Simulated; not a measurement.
## BPt under changes of volume

One of the cells (11.692 Å³/atom); the others are scaled copies at fixed shape and fractional positions:

```
B Pt
1.0
    -1.61132    1.61132    2.25163
     1.61132   -1.61132    2.25163
     1.61132    1.61132   -2.25163
B Pt
1 1
Direct
  0.50000 0.50000 0.00000
  0.00000 0.00000 0.00000
```

The cell was built by a generator and needn't be a form met in nature.

* Program: an electronic-structure code
* Functional: PBE
* Potentials or basis: all-electron LAPW, scalar-relativistic
* Cutoff: 311 eV (chosen from the basis error)
* Basis error allowed: 0.0005 eV/atom
* k mesh: 12 × 12 × 12
* Occupations: fermi-dirac, width 0.05 eV
* Spin: no spin polarisation

| volume (Å³/atom) | energy over the lowest point (meV/atom) | pressure (GPa) |
| --- | --- | --- |
| 10.991 | 31.27 | 16.0 |
| 11.224 | 12.53 | 9.8 |
| 11.458 | 2.41 | 4.2 |
| 11.692 | 0.00 | -0.8 |
| 11.926 | 4.46 | -5.2 |
| 12.160 | ? | ? |
| 12.394 | 31.06 | -12.7 |

Question: What does the run at 12.160 Å³/atom give?

Answer: Energy over the lowest point 15.04 meV/atom; pressure -9.2 GPa.

Worked out: A Birch-Murnaghan fit of order 3 (a polynomial in V^(-2/3)) to the other rows has its minimum at 11.65 Å³/atom with B0 = V·E''(V) = 239 GPa and B' = 4.8 at fixed shape and positions, which overstates the stiffness. It gives 15.04 meV/atom at 12.160 Å³/atom, against the run's 15.04, and -dE/dV = -9.2 GPa, against -9.2.

Energies are extrapolated to zero smearing.

Time and hardware: 7 timed runs behind this (PBE single point; inputs of 2 atoms) needed 41 to 42 s of wall time each (median 41 s), on one thread of Arm Neoverse V1. Launch command: `dft run input.yaml --threads 1 --pin off --max-ram 3072MiB --backend cpu --events-out ev --progress --plain --runs-dir out`. The hosts were shared, so the times are rough. The program was a development build.
